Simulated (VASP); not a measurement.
In LuN (rock salt type) the Lu atom of the primitive cell, with all its periodic images, is moved by 0.06 Å along [111].

```yaml
crystal:
  lattice:
    - [0.00000, 2.38000, 2.38000]
    - [2.38000, 0.00000, 2.38000]
    - [2.38000, 2.38000, 0.00000]
  atoms:
    - { symbol: Lu, position: [0.00728, 0.00728, 0.00728] }
    - { symbol: N, position: [0.50000, 0.50000, 0.50000] }
```
Lattice in Å, positions in fractions of it.

Level of theory: VASP 6.6.1, HSE06, plane waves, standard recommended PAW potentials, 4f in the valence.

Cutoff 520 eV; orbitals from an earlier step on the same cell; potentials Lu N; PREC = Accurate; HFSCREEN = 0.208; HFRCUT = 0; PRECFOCK = Normal; k-mesh 4×4×4 Γ-centred; Fermi–Dirac smearing of 0.05 eV; no spin polarisation; no spin–orbit coupling.

(1) What force results?

Results:

(1) The force on it along the displacement is -0.0094 eV/Å, a force constant of 0.16 eV/Å². On a mesh this coarse the force constant of so soft a mode can lie far from its converged value, in sign too.

```csv
atom,Fx (eV/Å),Fy (eV/Å),Fz (eV/Å)
Lu1,-0.0054,-0.0054,-0.0054
N2,0.0054,0.0054,0.0054
```

The k-mesh is coarse, so these values belong to this mesh and can lie far from the converged ones. Potentials made with PBE were used with another functional.

Time and hardware: the VASP run behind this (2 atoms in its input) took 16 min of wall time on one MPI rank (processor not recorded). Command: `vasp_std`. The host was shared with other jobs.
